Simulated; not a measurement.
Theory: DFT PBE, scalar-relativistic, plane waves, PAW. All cells share a 420 eV cutoff and Γ-centred k meshes spaced about 0.3 Å⁻¹ or finer (0.25 for metals, 2π included). No spin polarisation.

Temperature and zero-point effects are left out.

Two forms of Ta5AlB2 were relaxed alike.

1.

```yaml
crystal:
  lattice:
    - [3.81931, 0.00000, 0.00000]
    - [0.00000, 3.81931, 0.00000]
    - [0.00000, 0.00000, 8.20575]
  atoms:
    - { symbol: Ta, position: [0.00000, 0.50000, 0.23769] }
    - { symbol: Ta, position: [0.50000, 0.00000, 0.23769] }
    - { symbol: Ta, position: [0.00000, 0.50000, 0.76231] }
    - { symbol: Ta, position: [0.50000, 0.00000, 0.76231] }
    - { symbol: Ta, position: [0.50000, 0.50000, 0.50000] }
    - { symbol: Al, position: [0.50000, 0.50000, 0.00000] }
    - { symbol: B, position: [0.00000, 0.00000, 0.50000] }
    - { symbol: B, position: [0.00000, 0.00000, 0.00000] }
```

2.

```yaml
crystal:
  lattice:
    - [5.80682, 0.00000, 0.00000]
    - [0.00000, 5.80682, 0.00000]
    - [0.00000, 0.00000, 3.53420]
  atoms:
    - { symbol: Ta, position: [0.25421, 0.25421, 0.50000] }
    - { symbol: Ta, position: [0.74579, 0.74579, 0.50000] }
    - { symbol: Ta, position: [0.74579, 0.25421, 0.50000] }
    - { symbol: Ta, position: [0.25421, 0.74579, 0.50000] }
    - { symbol: Ta, position: [0.00000, 0.00000, 0.00000] }
    - { symbol: Al, position: [0.50000, 0.50000, 0.00000] }
    - { symbol: B, position: [0.50000, 0.00000, 0.00000] }
    - { symbol: B, position: [0.00000, 0.50000, 0.00000] }
```

Question: Which arrangement of the elements on these sites is preferred, and by what margin?

Answer: Cell 2 is lower, by 19 meV/atom. The two share one framework of sites and differ in which element sits where. Cell 1 has space group P4/mmm (No. 123), 15.0 Å³/atom and no gap on its mesh; cell 2 has space group P4/mmm (No. 123), 14.9 Å³/atom and no gap. The shortest distance is 2.70 Å (Al–B, Ta–B and Ta–Ta) in cell 1 and 2.68 Å (Ta–Al) in cell 2. Even the lower one lies +0.25 eV/atom against the reference forms of the elements (uncorrected), so neither is stable at this level. In cell 1, Ta on a site of symmetry 2mm is surrounded by 4 Ta at 2.70 Å, 2 Al at 2.73 Å, 4 B at 2.73–2.88 Å and 2 Ta at 2.88 Å; Al is surrounded by 4 B at 2.70 Å and 8 Ta at 2.73 Å; around B on its first site lie 4 Ta at 2.70 Å and 8 Ta at 2.88 Å; 2 more sites not described. In cell 2, around Ta on a site of symmetry m2m lie 2 Al at 2.68 Å, 4 B at 2.71 Å, 6 Ta at 2.74–2.95 Å and 2 Ta at 3.53 Å; Al has 8 Ta at 2.68 Å and 4 B at 2.90 Å; B has 8 Ta at 2.71 Å, 2 Al at 2.90 Å and 2 Ta at 2.90 Å; 1 more site not described. Both come from trial cells of a structure search, whose lowest cell (I4/mmm, 14.8 Å³/atom) lies 275 meV/atom below the lower of the two.

The k mesh leaves some 4 meV/atom of noise in the energy of each metallic cell. These runs have no spin–orbit coupling, which can matter for Ta. Cells relaxed within their symmetry can be saddle points.

Timing: 3 of the runs behind this (PBE cell relaxation; inputs of 8 atoms) needed 46 s to 1.7 min of wall time each, on one thread of Intel Xeon 6975P-C (Granite Rapids). Launch command: `dft run input.yaml --threads 1 --pin off --max-ram 2560MiB --backend cpu --events-out ev --progress --plain --runs-dir out`. The hosts were shared, and the program was a development build.
